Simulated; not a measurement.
**LiBr, one cell by several methods**

```yaml
crystal:
  lattice:
    - [4.19198, 0.00000, 0.00000]
    - [-2.09599, 3.63036, 0.00000]
    - [0.00000, 0.00000, 6.74397]
  atoms:
    - { symbol: Li, position: [0.33333, 0.66667, 0.99825] }
    - { symbol: Li, position: [0.66667, 0.33333, 0.49825] }
    - { symbol: Br, position: [0.33333, 0.66667, 0.37775] }
    - { symbol: Br, position: [0.66667, 0.33333, 0.87775] }
```

Atom numbers follow the list: Li1, Li2, Br3, Br4.

The cell was built from the wurtzite type and relaxed in the same program, and has space group P6_3mc; it needn't be a known or the stable phase.

All numbers are computed: DFT, PBE, PAW with the program's default frozen-core files, scalar-relativistic; DFT, PBE, all-electron PAW with datasets made for the crystal, scalar-relativistic; DFT, PBE, all-electron LAPW, scalar-relativistic.

For PAW: a Γ-centred 10×10×5 k mesh, Fermi–Dirac smearing of 0.05 eV, cutoff 420 eV, no spin polarisation. The crystal-made all-electron datasets (AE datasets) take a cutoff of 160 eV at this cell. LAPW targets a basis error of 0.5 meV/atom. The runs share mesh, smearing and spin set-up. Plane-wave (PAW) pressures include the program's estimate of the Pulay term.

Stress and pressure are positive in compression.

Levels count from the top of the valence band.

```csv
quantity,PAW,AE datasets,LAPW
pressure (GPa),0.00,0.00,0.00
band gap (eV),4.912,4.911,4.911
highest filled level at Γ (eV),0.000,0.000,0.000
lowest empty level at Γ (eV),4.912,4.911,4.911
highest filled level at A (eV),-0.226,-0.226,-0.226
lowest empty level at A (eV),6.212,6.211,6.211
field gradient Vzz at Br3 (10²¹ V/m²),-0.14,-0.14,–
```

PAW's pressure differs from the LAPW value by about 0.01 GPa or less.

Cost: 3 timed runs behind this (inputs of 4 atoms) took 19 to 69 s of wall time each, on one thread (processor not recorded). The program was a development build.
